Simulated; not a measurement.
## Sc started on a Si site next to a N vacancy in β-Si3N4, 41 atoms, charge +2

Level of theory: DFT, PBEsol, PAW, plane waves.

Command:

```sh
dft run in.yaml --threads 7 --pin off --max-ram 26600MiB --runs-dir r --events-out ev --progress --plain
```

The input less its lattice and atoms (starting moments on atoms near the defect: 2 μB in all):

```yaml
crystal:
  symmetry: { detect: false }
kpoints:
  mp_grid: { grid: [1, 1, 1], shift: [0.25, 0.25, 0.25] }
hamiltonian:
  xc: pbesol
total_charge: 2
magnetization:
  spin_polarized: true
scf:
  occupations: { method: fermi_dirac, width: 0.01 }
relax:
  f_tol: 0.03
  max_steps: 80
  escape_saddle: false
  adjacent_minimum: "off"
output:
  forces: true
  eigenvalues: true
  populations: true
  charged_corrections: { epsilon: 8 }
```

Start:

```
Si Sc N
1.0
     7.62472    0.00000    0.00000
    -3.81236    6.60320    0.00000
     0.00000    0.00000    8.73130
Si Sc N
17 1 23
Cartesian
  -1.6048 5.0877 0.7538
  -1.6022 5.0701 3.6253
  -1.5964 5.0777 6.5107
  0.2179 2.6577 0.7207
  0.2356 2.6688 6.5323
  1.4253 5.4435 0.7358
  1.3420 5.4455 3.6402
  1.3720 5.4264 6.5397
  5.3932 1.5453 2.1885
  5.4114 1.5436 5.0903
  5.4035 1.5398 8.0073
  3.5841 3.9104 2.1897
  3.6071 3.9083 5.0817
  3.6236 3.9102 8.0347
  2.4669 1.1394 2.2110
  2.4437 1.1384 5.1013
  2.4291 1.1163 7.9889
  0.2221 2.6546 3.6532
  0.0100 4.3943 0.7295
  0.0103 4.3952 6.5348
  3.8100 2.1593 2.1785
  3.8092 2.1786 5.0993
  3.8143 2.2004 8.0035
  2.4147 0.1838 0.7321
  2.4032 0.1871 3.6316
  2.4183 0.2362 6.5345
  6.2626 1.9759 0.7433
  6.2520 1.9530 3.6409
  6.2959 1.9575 6.5896
  2.7926 4.4439 0.7132
  2.7362 4.4217 3.6287
  2.7824 4.4023 6.5143
  1.4107 6.4068 2.1944
  1.4578 6.3962 5.0578
  1.3644 6.4176 8.0216
  -2.4443 4.6069 2.1767
  -2.4539 4.6005 5.0705
  -2.4284 4.6335 7.9778
  1.0208 2.1985 2.2194
  0.9967 2.1483 5.1190
  1.0224 2.1380 8.0264
```

Steps:

| step | energy less the first (eV) | largest force component (eV/Å) |
| --- | --- | --- |
| start | 0.000 | 8.255 |
| 1 | -2.985 | 3.635 |
| 2 | -4.349 | 1.311 |
| 3 | -5.065 | 1.485 |
| 4 | -5.521 | 0.732 |
| 5 | -5.659 | 0.320 |
| 6 | -5.773 | 0.299 |
| 7 | -5.904 | 1.054 |
| 8 | -6.026 | 0.790 |
| 9 | -6.108 | 0.224 |
| 10 | -6.147 | 0.440 |
| 11 | -6.186 | 0.307 |
| 12 | -6.237 | 0.163 |
| 13 | -6.244 | 0.067 |
| 14 | -6.247 | 0.029 |

A structure on the way, about -4.35 eV from the start:

```
Si Sc N
1.0
     7.62472    0.00000    0.00000
    -3.81236    6.60320    0.00000
     0.00000    0.00000    8.73130
Si Sc N
17 1 23
Direct
  0.16992 0.76202 0.08396
  0.15466 0.78053 0.41611
  0.16917 0.76104 0.75122
  0.22847 0.39482 0.07936
  0.22943 0.39520 0.75289
  0.59194 0.82316 0.08284
  0.62273 0.85354 0.41666
  0.59080 0.82269 0.75122
  0.83074 0.23723 0.24900
  0.83116 0.23661 0.58391
  0.82444 0.22548 0.91621
  0.75707 0.58884 0.24729
  0.75817 0.58803 0.58737
  0.76721 0.59097 0.91790
  0.40931 0.16895 0.24357
  0.40932 0.16868 0.58964
  0.40264 0.16524 0.91707
  0.27006 0.45794 0.41428
  0.32876 0.65755 0.09881
  0.32902 0.65830 0.73723
  0.66716 0.33263 0.24405
  0.66719 0.33148 0.58735
  0.66572 0.32975 0.91709
  0.33071 0.02011 0.08203
  0.33004 0.03209 0.41630
  0.33348 0.02031 0.75164
  0.96989 0.29631 0.08230
  0.96636 0.30879 0.41655
  0.97004 0.29601 0.75148
  0.69797 0.66933 0.08175
  0.68034 0.65929 0.41705
  0.69495 0.66590 0.75228
  0.67415 0.97476 0.24592
  0.67458 0.97424 0.58817
  0.65954 0.96440 0.91684
  0.02021 0.70045 0.24942
  0.02172 0.70189 0.58392
  0.02734 0.69218 0.91678
  0.31180 0.32521 0.23649
  0.31000 0.32439 0.59515
  0.30174 0.32465 0.91685
```

End:

```xyz
41
Lattice="7.6247 0.0000 0.0000 -3.8124 6.6032 0.0000 0.0000 0.0000 8.7313" Properties=species:S:1:pos:R:3 pbc="T T T"
Si   -1.5528    5.0243    0.7184
Si   -2.4610    5.3240    3.6385
Si   -1.5532    5.0267    6.5596
Si    0.2286    2.6174    0.7106
Si    0.2282    2.6189    6.5656
Si    1.3830    5.3875    0.7154
Si    2.1577    6.2346    3.6393
Si    1.3842    5.3884    6.5640
Si    5.3361    1.4995    2.0953
Si    5.3367    1.5005    5.1811
Si    5.4019    1.4809    8.0045
Si    3.6128    3.8571    2.0990
Si    3.6131    3.8581    5.1774
Si    3.6343    3.8785    8.0046
Si    2.3693    1.1278    2.1656
Si    2.3656    1.1319    5.1098
Si    2.4244    1.1025    8.0043
Sc    0.0580    3.0432    3.6313
N     0.0198    4.3350    0.8158
N     0.0198    4.3374    6.4722
N     3.7642    2.1675    2.2401
N     3.7639    2.1682    5.0376
N     3.8080    2.1564    8.0045
N     2.4068    0.1485    0.7396
N     2.2384    0.1587    3.6387
N     2.4033    0.1512    6.5359
N     6.2399    1.9632    0.7177
N     6.2267    1.4846    3.6385
N     6.2396    1.9627    6.5601
N     2.8118    4.4111    0.7109
N     3.2085    4.7983    3.6389
N     2.8126    4.4114    6.5668
N     1.3952    6.3596    2.1270
N     1.3939    6.3600    5.1512
N     1.3771    6.3464    8.0058
N    -2.3691    4.4744    2.1608
N    -2.3667    4.4737    5.1157
N    -2.3962    4.5632    8.0044
N     1.0730    2.2276    2.1409
N     1.0697    2.2348    5.1312
N     1.0245    2.1234    8.0035
```

Self-consistency was reached.

Time: 71 s of wall time on 7 threads of a Neoverse-V2 processor, on a host shared with other runs; peak host memory 1.2 GiB.

Question: How much energy did the relaxation gain, and which atom moved most?

Answer: 6.25 eV in 14 steps, from a start with small random displacements; atom 7 (Si) moved 1.13 Å, the median atom 0.08 Å (drift of the whole cell removed).

The moment started at 2 μB and ended at 0.0 μB; no other spin state is shown. The program warned that the state may not be the lowest. The one k point has no symmetry partners, which can distort the end along one axis.
